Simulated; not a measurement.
PH3O4 — field gradients at the nuclei

The cell is a COD entry, its atoms then relaxed with PBE in this cell.

Space group P2_1/c (No. 14); a = 5.7572, b = 4.8310, c = 11.5740 Å, β = 95.27°.

| site | Wyckoff | site symmetry | x | y | z |
| --- | --- | --- | --- | --- | --- |
| H1 | 4e | 1 | 0.4829 | 0.6351 | 0.1772 |
| H5 | 4e | 1 | 0.8649 | 0.4912 | 0.1716 |
| H9 | 4e | 1 | 0.2781 | 0.9302 | 0.0532 |
| P | 4e | 1 | 0.2093 | 0.3130 | 0.1420 |
| O17 | 4e | 1 | 0.2828 | 0.1854 | 0.2598 |
| O21 | 4e | 1 | 0.3256 | 0.6042 | 0.1281 |
| O25 | 4e | 1 | 0.9406 | 0.3529 | 0.1196 |
| O29 | 4e | 1 | 0.2806 | 0.1322 | 0.0381 |

One atom of each set is listed.

Method: Kohn–Sham DFT, r2SCAN, plane waves and PAW, scalar-relativistic, 500 eV cutoff, Γ-centred 4×4×2 k-points, Fermi–Dirac smearing 0.02 eV.

C_Q = eQV_zz/h, which is 24.18 MHz for Q = 1 b and V_zz = 10²¹ V/m²; η = (V_xx − V_yy)/V_zz.

²H: I = 1, Q = 2.858 mb; O-17: I = 5/2, Q = -25.58 mb. Nuclear quadrupole moments: year-2017 set (Pyykkö).

```csv
site,atoms,first shell,"V_xx, V_yy, V_zz (10²¹ V/m²)",η,C_Q (MHz)
H1,4,1 O at 1.03 Å; also 1 O at 1.49 Å,"-0.80, -1.08, 1.89",0.15,0.131
H5,4,1 O at 1.02 Å; also 1 O at 1.54 Å,"-0.92, -1.25, 2.17",0.15,0.150
H9,4,1 O at 0.99 Å; also 1 O at 1.81 Å,"-1.45, -1.74, 3.19",0.09,0.220
P,4,4 O at 1.52–1.57 Å,"0.27, 1.33, -1.60",0.66,–
O17,4,1 P at 1.52 Å; also 2 H at 1.49–1.54 Å,"-2.66, -6.55, 9.21",0.42,-5.69
O21,4,"1 H at 1.03 Å, 1 P at 1.57 Å; also 1 H at 1.81 Å","-0.70, -10.71, 11.41",0.88,-7.06
O25,4,"1 H at 1.02 Å, 1 P at 1.56 Å, angle 117°","-1.49, -10.26, 11.76",0.75,-7.27
O29,4,"1 H at 0.99 Å, 1 P at 1.57 Å, angle 114°","-1.25, -11.58, 12.83",0.81,-7.94
```

At H1, H5 and H9 V_zz points along its bond to O (within 2°) in each case. At O17 V_zz points along its bond to P (within 2°). At O25 V_zz runs parallel to the line that joins its two neighbours (within 4°).

P has no stable isotope with a ground-state quadrupole moment in the table, so no C_Q is given.

The largest force is 0.7 eV/Å, so the atoms aren't at the calculated equilibrium and relaxing them would move these values.

The run took 99 s of wall time (99 s of CPU time) and 1.4 GiB at its peak, on 1 thread of Arm Neoverse V2 (aarch64; 8 cores open to the job, memory cap 3.0 GiB, no GPU), a shared host with a load of 0.3 a core.
